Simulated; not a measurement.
input.yaml

```yaml
crystal:
  lattice:
    - [9.188596489, 0.0, 0.0]
    - [0.0, 9.188596489, 0.0]
    - [0.0, 0.0, 9.188596489]
  atoms:
    - { symbol: Cs, position: [0.0, 0.0, 0.0] }
    - { symbol: Cs, position: [0.5, 0.5, 0.5] }
    - { symbol: Cs, position: [0.25, 0.0, 0.5] }
    - { symbol: Cs, position: [0.75, 0.0, 0.5] }
    - { symbol: Cs, position: [0.5, 0.25, 0.0] }
    - { symbol: Cs, position: [0.5, 0.75, 0.0] }
    - { symbol: Cs, position: [1.0, 0.5, 0.25] }
    - { symbol: Cs, position: [1.0, 0.5, 0.75] }
hamiltonian:
  xc: lda
  pseudopotentials:
    kind: paw
    paw:
      Cs: "pseudopotentials/Cs.paw"
basis:
  ecutwfc: 420
  fft_grid_basis: typed
kpoints:
  mp_grid: { grid: [4, 4, 4], shift: [0, 0, 0] }
magnetization:
  spin_polarized: false
scf:
  occupations: { method: fermi_dirac, width: 0.1 }
```

Terminal output

```
Warning: the record states the generating functional pbe (its physics header spells it `PBE`), which answers neither for hamiltonian.xc's functional nor for the lda family's — results may be inconsistent (PPs are generated against a specific XC)
Engine: dft, x86_64-unknown-linux-gnu
Pseudopotentials: kind: paw
Pseudopotential: Cs, paw, valence charge 9, recommended cutoff 420 eV (normal) 
Functional definition: SPW92
  exchange = slater_x
  correlation = pw_c
Crystal: 8 atoms, lattice volume = 775.796 Å³
Basis set: ecut = 420 eV, 15203 PW (Γ)
Bands: 44, of which v1, the nominal top of the filled ones, is band 36 counted from 1 (35 counted from 0)
Symmetry: 48 space group operations
Space group: Pm-3n (ITA 223), of the structure as read, at distance tolerance 9.2e-5 Å
k-points: 10 of 64
Non-local potential: Cs, projectors of the file, l = 0: 3, l = 1: 2, l = 2: 2, l = 3: 2
PAW form: soft (Blöchl's): semilocal exchange-correlation on the pseudo side does not see the compensation charge
PAW frozen core: Cs, regenerated for the run's functional, and the local potential with it (the file was generated under x = pbe(κ = 0.804, μ = 0.2195149727645171), c = pbe(β = 0.06672455060314922))
PAW one-centre angular grid: Cs, 194 points (default); XC on 64 Gauss nodes
Initial density: superposition of atomic densities (neutral atoms: chi_scale 0, normalization atom), corrected by the library's trained network
Initial wavefunctions: pseudopotential atomic-orbital guess
Functional: x = slater, c = lda
SCF iter   1: F=—  HF=-44039.028231 eV  |F-HF|=—  |Δ(HF+E_count)|=         —  Δρ=2.19e-3  dr2=3.22e-2  ethr=1.77e-3  ⟨swp⟩=12.8  Hψ=2284  notcnv=0  defer=2
SCF iter   2: F=—  HF=-44039.023232 eV  |F-HF|=—  |Δ(HF+E_count)|=   5.00e-3  Δρ=1.23e-3  dr2=1.46e-2  ethr=4.47e-5  ⟨swp⟩=3.3  Hψ=1009  notcnv=0
SCF iter   3: F=—  HF=-44039.022040 eV  |F-HF|=—  |Δ(HF+E_count)|=   1.19e-3  Δρ=2.67e-4  dr2=2.04e-3  ethr=2.03e-5  ⟨swp⟩=2.2  Hψ=830  notcnv=0
SCF iter   4: F=—  HF=-44039.022089 eV  |F-HF|=—  |Δ(HF+E_count)|=   4.93e-5  Δρ=9.75e-5  dr2=2.78e-4  ethr=2.84e-6  ⟨swp⟩=1.2  Hψ=442  notcnv=0
SCF iter   5: F=—  HF=-44039.022090 eV  |F-HF|=—  |Δ(HF+E_count)|=   6.31e-7  Δρ=2.52e-5  dr2=7.34e-6  ethr=3.86e-7  ⟨swp⟩=3.8  Hψ=846  notcnv=0
SCF iter   6: F=—  HF=-44039.022322 eV  |F-HF|=—  |Δ(HF+E_count)|=   2.32e-4  Δρ=5.96e-6  dr2=4.95e-7  ethr=1.02e-8  ⟨swp⟩=3.7  Hψ=898  notcnv=0
SCF iter   7: F=-44039.022323 eV  HF=-44039.022323 eV  |F-HF|=1.39e-8  |Δ(HF+E_count)|=   2.17e-7  Δρ=1.62e-6  dr2=7.13e-8  ethr=1.39e-10  ⟨swp⟩=3.6  Hψ=914  notcnv=0
SCF 1 converged in 7 iterations: F = -44039.022323 eV  dr2 = 7.13e-8
SCF converged after 7 iterations
Free energy (F): -44039.022323 eV
Harris-Foulkes:  -44039.022323 eV  (|F-HF|=1.39e-8)
Internal energy: -44038.697957 eV  (E = F + TS)
E sigma→0 (E₀):  -44038.860140 eV
Entropy (-TS):   -0.324365 eV (-40.546 meV/atom)
Fermi energy:    2.764318 eV
--- Per-component energies (eV) ---
  E_band       = -692.272368
  E_kinetic    = 1130.208710
  E_local      = -2923.251668  (includes V_loc(G=0)·N_el)
  E_nonlocal   = 262.209997
  E_hartree    = 1011.905495
  E_xc         = -1371.422540
  E_vxc        = -998.482411  (∫ρ·V_xc dr)
  E_paw        = -39224.135053  (= ΣΔE_a)
  E_vpaw       = -186.769104  (= ΣTr[D̂ρ^β])
  E_aug_tail   = -0.000010  (compensation charges beyond the density's cutoff)
  E_ewald      = -2926.377339
  E_core_change = 2.164450  (= ΣΔE_core)
  E_smearing   = -0.324365  (= −TS)
  E_closure    = -0.000000  (closes the sum)
  Σ components = -44039.022323   (vs F -44039.022323, Δ=0.00e0)
```

Cost: the run behind this (8 atoms in its input) took 22 s of wall time on 2 threads (processor not recorded). The program was a development build.
